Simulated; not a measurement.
From formation energies to a reaction energy: In2SbAs

All numbers below come from DFT PBE, scalar-relativistic, plane waves, PAW. Settings: cutoff 420 eV, Γ-centred meshes spaced at most about 0.3 Å⁻¹, and about 0.25 Å⁻¹ or finer for metals (2π included), Gaussian smearing. No spin polarisation.

The zero of energy is the elements' standard structures at the same level; no fitted shifts are applied.

These are static total energies at zero pressure. Spin–orbit coupling, which can matter for Sb, is left out. The reference form of As is held partly by dispersion forces, which this level lacks.

A trial structure of In2SbAs (reached from: Sb and As ordered on wurtzite sites; relaxed: space group P3m1 (No. 156), a = 4.524 Å, c = 7.450 Å) has a formation energy of -0.151 eV/atom. At its composition the lowest mixture among the elements and 9 reference phases computed alike (others may be missing) consists of these:

| phase | source | ΔE_f (eV/atom) |
| --- | --- | --- |
| InAs (F-43m) | Materials Project | -0.244 |
| InSb (F-43m) | COD | -0.128 |

Question: Write the balanced decomposition and find its energy per atom, per formula unit and per mole of formula units.

Answer: Balancing In, Sb and As gives In2SbAs → InAs + InSb. The left side holds 4 atoms, and the products take 2/4 (InAs) and 2/4 (InSb) of them. The mixture therefore lies at 2/4 × (-0.244) + 2/4 × (-0.128) = -0.186 eV/atom. The reaction energy is -0.186 − (-0.151) = -0.035 eV/atom. Times 4 atoms that is -0.140 eV per In2SbAs, and times 96.485 it is -14 kJ per mole of In2SbAs. Decomposition is downhill, so the trial structure is unstable against this mixture.
